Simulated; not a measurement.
# YbPdAs (P-62m): equation of state

One table from this session's results is given with a row withheld; the runs are named, their logs left out.

Program: an electronic-structure code. Level of theory: DFT PBE+U (U_eff = 6 eV on Yb 4f), scalar-relativistic, plane waves, PAW. These are calculated values, not measurements.

These runs use a low cutoff (300 eV) and a coarse mesh on purpose, to show what cheap settings give: their numbers aren't properties of the material.

## The structure to begin with

The structure is hexagonal, space group P-62m (No. 189). Conventional cell: a = 7.010 Å, b = 7.010 Å, c = 4.214 Å, α = 90.00°, β = 90.00°, γ = 120.00°. Yb (site symmetry m2m) has 5 As at 2.93 to 2.98 Å and 6 Pd at 3.19 to 3.31 Å as nearest neighbours. As (site symmetry -6) is surrounded by 3 Pd at 2.72 Å and 6 Yb at 2.98 Å. As (site symmetry -62m) has 6 Pd at 2.70 Å and 3 Yb at 2.93 Å as nearest neighbours. Pd (site symmetry m2m) has 4 As at 2.70 to 2.72 Å and 2 Pd at 2.92 Å as nearest neighbours.

Coordinates:

```cif
data_structure
_symmetry_space_group_name_H-M 'P 1'
_symmetry_Int_Tables_number 1
_cell_length_a 7.0097
_cell_length_b 7.0097
_cell_length_c 4.2141
_cell_angle_alpha 90.000
_cell_angle_beta 90.000
_cell_angle_gamma 120.000
_cell_volume 179.32
loop_
_atom_site_label
_atom_site_type_symbol
_atom_site_fract_x
_atom_site_fract_y
_atom_site_fract_z
_atom_site_occupancy
Yb1 Yb 0.00000 0.58198 0.50000 1
Yb2 Yb 0.41802 0.41802 0.50000 1
Yb3 Yb 0.58198 0.00000 0.50000 1
As1 As 0.66667 0.33333 0.00000 1
As2 As 0.33333 0.66667 0.00000 1
As3 As 0.00000 0.00000 0.50000 1
Pd1 Pd 0.24035 0.00000 0.00000 1
Pd2 Pd 0.75965 0.75965 0.00000 1
Pd3 Pd 0.00000 0.24035 0.00000 1
```

This cell comes from an earlier session at PBE+U (U_eff = 6 eV on Yb 4f): 19.925 Å³/atom at 0.09 GPa, on a 4×4×4 mesh.

Volume factors to run: 0.980, 1.020, 0.960, 1.040.

The first run:

Contents of input.yaml:

```yaml
crystal:
  lattice:
    - [6.9626157992, 0.0, 0.0]
    - [-3.4813078996, 6.0298021589, 0.0]
    - [0.0, 0.0, 4.185840275]
  atoms:
    - { symbol: Yb, position: [0.0, 0.581978833, 0.5], spin: 0.05 }
    - { symbol: Yb, position: [0.418021167, 0.418021167, 0.5], spin: 0.05 }
    - { symbol: Yb, position: [0.581978833, 0.0, 0.5], spin: 0.05 }
    - { symbol: As, position: [0.6666666667, 0.3333333333, 0.0] }
    - { symbol: As, position: [0.3333333333, 0.6666666667, 0.0] }
    - { symbol: As, position: [0.0, 0.0, 0.5] }
    - { symbol: Pd, position: [0.2403486298, 0.0, 0.0], spin: 0.05 }
    - { symbol: Pd, position: [0.7596513702, 0.7596513702, 0.0], spin: 0.05 }
    - { symbol: Pd, position: [0.0, 0.2403486298, 0.0], spin: 0.05 }
basis:
  ecutwfc: 300
  ecutrho_ratio: 4
kpoints:
  mp_grid: { grid: [4, 4, 4] }
hamiltonian:
  xc: pbe
  hubbard:
    sites:
      - { species: Yb, l: f, u_eff: 6.0, starting_ns: start.occupation_matrices }
    ns_hold: { iters: 6 }
scf:
  occupations: { method: gaussian, width: 0.05 }
  lower_state_search: "off"
output:
  forces: true
  stress: true
  eigenvalues: true
  populations: true
magnetization:
  spin_polarized: true
relax:
  f_tol: 0.01
  max_steps: 40
  cell: { stress_tol: 0.1, fix: [volume] }
```

start.occupation_matrices holds the open shells' occupation matrices from the neighbouring geometry.

Started as:

```
> dft run input.yaml --threads 4 --pin off --max-ram 10240MiB --backend cpu --events-out ev --progress --plain --runs-dir out
```

Among the steps run: Volume × 0.980; At 1.020 of the relaxed volume; Scaling the volume by 0.960; Volume × 1.040.

One of the session's tables, all rows but one given; the rest of the session is left out.

It belongs to the step «Energy and pressure against volume». 

```
volume (Å³/atom)  energy (meV/atom)  pressure (GPa)
          19.128               8.27            3.79
          19.526                  ?               ?
          19.925               0.00            0.09
          20.323               2.04           -1.48
          20.722               8.00           -2.87
```

Estimate the missing values for volume (Å³/atom) = 19.526.

Worked estimate for «energy (meV/atom)». A straight line through the neighbours (19.128, 8.27) and (19.925, 0.00) gives 8.27 + (0.00 − 8.27) × (19.526 − 19.128) / (19.925 − 19.128) = 4.14; a parabola fitted to 3 rows on both sides gives 2.08.

The run gave: energy (meV/atom): 2.41; pressure (GPa): 1.83. In «energy (meV/atom)» the line misses by +1.73 and the parabola by -0.33.

Limits of these values: Warnings in the runs' records: filled band counts differ across k points, cutoff below recommended, seeded moment not kept, stability check not made.

Run times: 5 of the runs behind this (inputs of 9 atoms) took 44 to 88 s of wall time each (median 51 s), on 4 threads of Arm Neoverse V2. The hosts were shared, so the times are rough. The program was a development build.
